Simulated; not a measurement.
# A trial form of Bi2Te2O

Level of theory: DFT PBE, scalar-relativistic, plane waves, PAW. Cutoff 420 eV, Gaussian smearing, Γ-centred meshes. Cell and atoms relax first on a coarse mesh, the cell is then made exact in the group found at 0.06 to 0.08 Å, and last on a converged mesh; the steps can't lower the symmetry of their start. No spin polarisation.

This trial cell of Bi2Te2O was written down by chemical analogy (P4/nmm, No. 129). Its size is a guess.

```
Bi Te O
1.0
     4.20000    0.00000    0.00000
     0.00000    4.20000    0.00000
     0.00000    0.00000   15.10000
Bi Te O
4 4 2
Cartesian
  0.0000 2.1000 9.5885
  2.1000 0.0000 13.8165
  0.0000 2.1000 1.2835
  2.1000 0.0000 5.5115
  0.0000 2.1000 12.4575
  2.1000 0.0000 9.2865
  2.1000 0.0000 2.6425
  0.0000 2.1000 5.8135
  2.1000 2.1000 0.0000
  0.0000 0.0000 0.0000
```

Energies over the elements count from the elements' standard structures at the same level (O₂ as a molecule), with no fitted energy shifts.

Question: Which structure results?

Answer: The symmetry stays P4/nmm (No. 129). The volume per atom grows by 9.9 %, from 26.6 to 29.3 Å³. The shortest distance goes from 2.46 Å (Bi–O) to 2.42 Å (Bi–O). Conventional cell: a = 4.222 Å, c = 16.425 Å. Around Bi on its first site lie 1 Te at 2.89 Å and 4 Te at 3.12 Å; Bi on its second site has 4 O at 2.42 Å, 4 Te at 3.43 Å, 4 Bi at 3.82 Å and 1 Te at 4.08 Å; around Te on its first site lies 1 Bi at 2.89 Å; Te on its second site has 4 Bi at 3.12 Å; around O lie 4 Bi at 2.42 Å.

```yaml
crystal:
  lattice:
    - [4.22223, 0.00000, 0.00000]
    - [0.00000, 4.22223, 0.00000]
    - [0.00000, 0.00000, 16.42482]
  atoms:
    - { symbol: Bi, position: [0.00000, 0.50000, 0.64798] }
    - { symbol: Bi, position: [0.50000, 0.00000, 0.92762] }
    - { symbol: Bi, position: [0.00000, 0.50000, 0.07238] }
    - { symbol: Bi, position: [0.50000, 0.00000, 0.35202] }
    - { symbol: Te, position: [0.00000, 0.50000, 0.82422] }
    - { symbol: Te, position: [0.50000, 0.00000, 0.59280] }
    - { symbol: Te, position: [0.50000, 0.00000, 0.17578] }
    - { symbol: Te, position: [0.00000, 0.50000, 0.40720] }
    - { symbol: O, position: [0.50000, 0.50000, 0.00000] }
    - { symbol: O, position: [0.00000, 0.00000, 0.00000] }
```

Question: How does it come out in energy, and is it a metal?

Answer: The formation energy is −0.469 eV/atom. The gap on the 8×8×4 mesh of the 10-atom cell is 0.49 eV.

A negative formation energy is needed for stability but isn't enough: competing phases decide.

The last run used Gaussian smearing of 0.02 eV. No dispersion correction is applied, so the spacing and binding between layers, chains or molecules are poorly described. These runs have no spin–orbit coupling, which can matter for Bi and Te. Kohn–Sham gaps at this level usually fall short of measured ones. The missing spin–orbit coupling can work the other way here. The reference form of Te is held partly by dispersion forces, which this level lacks. A later test with randomly moved atoms ended 2 meV/atom lower, in P2_1 at a loose tolerance, which is no clear verdict on its stability.

Of two of the runs behind this (PBE cell relaxation; inputs of 10 atoms), the shorter needed 16 s of wall time and the longer 6.1 min, on one thread of Intel Xeon 6975P-C (Granite Rapids). Launch command: `dft run input.yaml --threads 1 --pin off --max-ram 2560MiB --backend cpu --events-out ev --progress --plain --runs-dir out`. The hosts were shared with other jobs. The program was a development build.
